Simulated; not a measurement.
# WO2: a single point and what it writes

Aim: for WO2, a structure type of another compound, with these elements put in, find gap or metal, charges, bonding, and the stress on the cell. The atoms and the cell stay fixed.

Computed, not measured: unnamed code, DFT, r2SCAN, with U = 1.63 eV and J = 0.59 eV on W d, spin-orbit coupling, plane waves, PAW.

### Step 1. The cell

The structure is tetragonal, space group P4_2/mnm (No. 136). Conventional cell: a = 4.718 Å, b = 4.718 Å, c = 3.101 Å, α = 90.00°, β = 90.00°, γ = 90.00°. W (site symmetry mmm) is surrounded by 6 O at 2.03 Å. O (site symmetry m2m) has 3 W at 2.03 Å as nearest neighbours.

Coordinates:

```
CELL_PARAMETERS angstrom
4.71789 0.00000 0.00000
0.00000 4.71789 0.00000
0.00000 0.00000 3.10131
ATOMIC_POSITIONS crystal
W 0.00000 0.00000 0.00000
W 0.50000 0.50000 0.50000
O 0.30400 0.30400 0.00000
O 0.69600 0.69600 0.00000
O 0.80400 0.19600 0.50000
O 0.19600 0.80400 0.50000
```

It is a restart: the density comes from an earlier run on this cell. That solution has no atom with a moment over 0.3 μB.

### Step 2. The run

Contents of input.yaml:

```yaml
crystal:
  lattice:
    - [4.71789154, 0.0, 0.0]
    - [0.0, 4.71789154, 0.0]
    - [0.0, 0.0, 3.10131391]
  atoms:
    - { symbol: W, position: [0.0, 0.0, 0.0] }
    - { symbol: W, position: [0.5, 0.5, 0.5] }
    - { symbol: O, position: [0.304, 0.304, 0.0] }
    - { symbol: O, position: [0.696, 0.696, 0.0] }
    - { symbol: O, position: [0.804, 0.196, 0.5] }
    - { symbol: O, position: [0.196, 0.804, 0.5] }
kpoints:
  mp_grid: { grid: [4, 4, 6], shift: [0.0, 0.0, 0.5] }
  band_path:
    path:
      - [0.0, 0.0, 0.0]
      - [0.0, 0.5, 0.0]
      - [0.5, 0.5, 0.0]
      - [0.0, 0.0, 0.0]
      - [0.0, 0.0, 0.5]
      - [0.0, 0.5, 0.5]
      - [0.5, 0.5, 0.5]
      - [0.0, 0.0, 0.5]
    npoints: 7
magnetization:
  noncollinear: true
  spin_orbit: true
scf:
  occupations: { method: fermi_dirac }
  lower_state_search: "off"
  max_iter: 200
hamiltonian:
  pseudopotentials: { kind: paw_fr }
  xc: r2scan
  hubbard:
    projectors: all-electron-ortho-atomic
    sites: [{ species: W, l: d, u: 1.63, j: 0.59 }]
basis:
  ecutwfc: 500
  fft_grid_basis: typed
output:
  forces: true
  stress: true
  eigenvalues: true
  bader: true
  populations: true
  elf: true
  write_potential: true
  volumetric_format: npy
  dos:
    e_range: [-12, 8]
    de: 0.05
    projected: { site_lists: { O: [O], W: [W] } }
    method: { smearing: { sigma: 0.1, scheme: gaussian } }
checkpoint:
  read: saved_state
```

Q: Predict the outcome of this session. Wanted: largest force; pressure; character; Bader charges.

As calculated:

```
                                                 quantity                value
                                            largest force      1.224 eV/Å on O
                                                 pressure             -4.1 GPa
                                                character                metal
density of states, mean within 0.25 eV of the Fermi level  3.9 per eV per cell
                                            Bader charges   W +2.47, O -1.24 e
```

In words: Bands cross the Fermi level: a metal; within 0.25 eV of the Fermi level the density of states averages 3.9 per eV per cell, mostly W d (84 %) and O p (14 %). By Bader's partition W gives up most (+2.47 e) and O takes most (-1.24 e). The atoms are not at rest: the largest force, 1.22 eV/Å, acts on O. At -4.1 GPa the cell is stretched and would shrink, and unequal principal stresses would change its shape.

Limits of this run: started without moments under time reversal, so no moment could form; the k mesh is coarse for a cell without a gap; a Hubbard term without moments, so a magnetic state may lie lower.

Run time: the run behind this (6 atoms in its input) took 58 s on 2 threads (processor not recorded). The program was a development build.
